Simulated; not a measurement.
# Calculated with an electronic-structure code: VBr2, single run

The input file (plane waves):

```yaml
crystal:
  lattice:
    - [1.867171, 3.234033, 0.0]
    - [-1.867171, 3.234033, 0.0]
    - [0.0, 0.0, 6.047559]
  atoms:
    - { symbol: V, position: [0.0, 0.0, 0.0] }
    - { symbol: Br, position: [0.3333, 0.3334, 0.25] }
    - { symbol: Br, position: [0.6667, 0.6666, 0.75] }
  symmetry: { tolerance: 0.0003 }
kpoints:
  mp_grid: { grid: [6, 6, 3], shift: [0, 0, 0] }
magnetization:
  noncollinear: true
  spin_orbit: true
scf:
  occupations: { method: fermi_dirac }
hamiltonian:
  pseudopotentials: { kind: paw_fr }
  xc: rpbe
  hubbard: { sites: [{ species: V, l: d, u_eff: 5.0 }], double_counting: amf }
basis:
  ecutwfc: 420
output:
  forces: true
  stress: true
  eigenvalues: true
  write_density: true
  write_potential: true
  elf: true
  volumetric_format: npy
```

Launch command:

```bash
dft run input.yaml --threads 1 --pin off --max-ram 2560MiB --backend cpu --events-out ev --progress --plain --runs-dir out
```

Origin of the cell: a known structure type with other elements, at an estimated volume, so it need not be a known compound.

The smearing width isn't typed, so it takes its default of 0.1 eV.

Output (shortened):

```
Warning: the atoms were moved onto the symmetric positions of the space group found under crystal.symmetry.tolerance 3.0e-4 (fractional; no operation is sought that the atoms, as they stand i […]
V: projections on atomic orbitals take those of the free atom [Ne] 3s2 3p6 3d3 4s2, of charge +0.00 (hamiltonian.pseudopotentials.projection_atoms); the dataset's partial waves leave at most […]
Br: projections on atomic orbitals take those of the free atom [Ar 3d10] 4s2 4p5, of charge +0.00 (hamiltonian.pseudopotentials.projection_atoms); the dataset's partial waves leave at most 2. […]
Pseudopotentials: kind: paw_fr
Pseudopotential: V, paw_fr, valence charge 13, recommended cutoff 420 eV (normal), V.paw#standard-fr
Pseudopotential: Br, paw_fr, valence charge 7, recommended cutoff 420 eV (normal), Br.paw#standard-fr
Functional definition: RPBE
  exchange = rpbe_x(kappa = kappa, mu = beta*pi^2/3)
  correlation = pbe_c(beta = beta)
non-collinear run that drives no moment, with spin-orbit: no starting moment large enough to seed its density (crystal.atoms[].spin), no starting occupations that ask for one, no magnetisatio […]
Crystal: 3 atoms, lattice volume = 73.036 Å³
Basis set: ecut = 420 eV, 1413 PW (Γ), exchange–correlation on 50×50×90 points (8 copies of the dense FFT grid, shifted against one another)
[… 11 lines left out …]
Initial density: superposition of atomic densities (chi_scale 0.1, normalization cell, long waves kept (reshape's long-wave potential 0.10 eV rms))
Functional: x = rpbe, c = pbe(β = 0.066725)
SCF iter   1: F=—  HF=-8507.192612 eV  Δρ=3.44e-1  dr2=1.58e2  dr2_m=0.00e0 (ungated)  |M|=0.00e0 ∫|m|=0.00e0 μB
SCF iter   2: F=—  HF=-8500.500818 eV  Δρ=1.20e-1  dr2=8.72e0  dr2_m=0.00e0 (ungated)  |M|=0.00e0 ∫|m|=0.00e0 μB  defer=1
SCF iter   3: F=—  HF=-8499.002324 eV  Δρ=6.46e-2  dr2=2.69e0  dr2_m=0.00e0 (ungated)  |M|=0.00e0 ∫|m|=0.00e0 μB
SCF iter   4: F=—  HF=-8499.980070 eV  Δρ=5.50e-2  dr2=3.58e0  dr2_m=0.00e0 (ungated)  |M|=0.00e0 ∫|m|=0.00e0 μB
SCF iter   5: F=—  HF=-8500.062796 eV  Δρ=1.94e-2  dr2=2.91e-1  dr2_m=0.00e0 (ungated)  |M|=0.00e0 ∫|m|=0.00e0 μB  defer=26
SCF iter   6: F=—  HF=-8500.110512 eV  Δρ=1.22e-2  dr2=1.74e-1  dr2_m=0.00e0 (ungated)  |M|=0.00e0 ∫|m|=0.00e0 μB  defer=32
SCF iter   7: F=—  HF=-8500.131315 eV  Δρ=8.74e-3  dr2=1.02e-1  dr2_m=0.00e0 (ungated)  |M|=0.00e0 ∫|m|=0.00e0 μB  defer=32
SCF iter   8: F=—  HF=-8500.119568 eV  Δρ=3.93e-3  dr2=2.23e-2  dr2_m=0.00e0 (ungated)  |M|=0.00e0 ∫|m|=0.00e0 μB  defer=24
SCF iter   9: F=—  HF=-8500.116713 eV  Δρ=1.86e-3  dr2=3.77e-3  dr2_m=0.00e0 (ungated)  |M|=0.00e0 ∫|m|=0.00e0 μB  defer=24
SCF iter  10: F=—  HF=-8500.116630 eV  Δρ=5.77e-4  dr2=1.44e-4  dr2_m=0.00e0 (ungated)  |M|=0.00e0 ∫|m|=0.00e0 μB  defer=20
SCF iter  11: F=—  HF=-8500.116855 eV  Δρ=2.29e-4  dr2=5.64e-5  dr2_m=0.00e0 (ungated)  |M|=0.00e0 ∫|m|=0.00e0 μB  defer=18
SCF iter  12: F=—  HF=-8500.117180 eV  Δρ=1.38e-4  dr2=7.55e-6  dr2_m=0.00e0 (ungated)  |M|=0.00e0 ∫|m|=0.00e0 μB  defer=18
SCF iter  13: F=—  HF=-8500.117339 eV  Δρ=1.03e-4  dr2=2.19e-6  dr2_m=0.00e0 (ungated)  |M|=0.00e0 ∫|m|=0.00e0 μB  defer=16
SCF iter  14: F=—  HF=-8500.117507 eV  Δρ=8.31e-5  dr2=1.72e-6  dr2_m=0.00e0 (ungated)  |M|=0.00e0 ∫|m|=0.00e0 μB  defer=16
SCF iter  15: F=—  HF=-8500.117783 eV  Δρ=5.03e-5  dr2=2.62e-6  dr2_m=0.00e0 (ungated)  |M|=0.00e0 ∫|m|=0.00e0 μB  defer=16
SCF iter  16: F=—  HF=-8500.118040 eV  Δρ=7.10e-5  dr2=2.17e-6  dr2_m=0.00e0 (ungated)  |M|=0.00e0 ∫|m|=0.00e0 μB  defer=16
SCF iter  17: F=—  HF=-8500.118039 eV  Δρ=6.60e-5  dr2=1.54e-6  dr2_m=0.00e0 (ungated)  |M|=0.00e0 ∫|m|=0.00e0 μB  defer=16
SCF iter  18: F=—  HF=-8500.118050 eV  Δρ=1.45e-5  dr2=2.32e-7  dr2_m=0.00e0 (ungated)  |M|=0.00e0 ∫|m|=0.00e0 μB  defer=16
SCF iter  19: F=-8500.118051 eV  HF=-8500.118051 eV  Δρ=6.49e-6  dr2=4.57e-8  dr2_m=0.00e0 (ungated)  |M|=0.00e0 ∫|m|=0.00e0 μB
SCF 1 converged in 19 iterations: F = -8500.118051 eV  dr2 = 4.57e-8
SCF converged after 19 iterations
Magnetization: |M| = 0.0000 μB,  M = (+0.0000, +0.0000, +0.0000) μB
Absolute magnetization: 0.0000 μB (∫|m|)
  site 0: m = (+0.0000, +0.0000, +0.0000) μB, |m| = 0.0000 μB  (R = 1.09 Å)
  site 1: m = (+0.0000, +0.0000, +0.0000) μB, |m| = 0.0000 μB  (R = 1.09 Å)
  site 2: m = (+0.0000, +0.0000, +0.0000) μB, |m| = 0.0000 μB  (R = 1.09 Å)
Free energy (F): -8500.118051 eV
Harris-Foulkes:  -8500.118051 eV  (|F-HF|=8.24e-9)
Internal energy: -8500.026331 eV  (E = F + TS)
E sigma→0 (E₀):  -8500.072191 eV
Entropy (-TS):   -0.091719 eV (-30.573 meV/atom)
Fermi energy:    7.218400 eV
--- Per-component energies (eV) ---
  E_band       = -277.835680
  E_kinetic    = 601.958107
  E_local      = -2205.502951  (includes V_loc(G=0)·N_el)
  E_nonlocal   = 99.221344
  E_hartree    = 912.874127
  E_xc         = -658.819413
  E_vxc        = -369.170505  (∫ρ·V_xc dr)
  E_hubbard    = -3.127328  (on-site DFT+U / exact-exchange correction)
  E_vhub       = -6.254743  (the Hubbard potential's part of the band-sum identity)
  E_paw        = -5625.352685  (= ΣΔE_a)
  E_vpaw       = -223.825129  (= ΣTr[D̂ρ^β])
  E_aug_tail   = 0.000280  (compensation charges beyond the density's cutoff)
  E_ewald      = -1621.106945
  E_core_change = -0.170867  (= ΣΔE_core)
  E_smearing   = -0.091719  (= −TS)
  Σ components = -8500.118051   (vs F -8500.118051, Δ=0.00e0)
DFT+U double counting: amf (around mean field; hamiltonian.hubbard.double_counting)
--- Hubbard shell moments (per corrected site; Tr N, ν in electrons; μ in μ_B) ---
  shell 0: Tr N=3.7314  μ_S=(-0.0000, +0.0000, +0.0000)  μ_L=(-0.0000, +0.0000, +0.0000)  μ=(-0.0000, +0.0000, +0.0000)  ν=0.1720 along (-0.000, -0.000, +1.000)
--- Forces (eV/Å), atoms counted from 1 ---
  atom   1  V     -0.000000     0.000000     0.000000
  atom   2  Br    -0.000000     0.000000    -0.050442
  atom   3  Br     0.000000    -0.000000     0.050442
  max |Σ_I F_I| component: 3.24e-17 eV/Å
--- Stress (GPa, compression-positive) ---
        5.443458      -0.000000       0.000000
       -0.000000       5.443458      -0.000000
        0.000000      -0.000000       4.561830
  P = ⅓ Tr σ = 5.1496 GPa (51.496 kbar)
Occupation matrices written to <dir>
```

Caveats: forces of this functional can be a tenth off on datasets made under PBE; the k mesh is coarse if the cell is a metal; the run holds no moments, so a magnetic state may lie lower.

Time: 12 s on 1 thread of AMD EPYC 9R45 96-Core Processor (Zen 5), with other jobs on the host, peak memory 0.55 GiB, from the program's own first density.
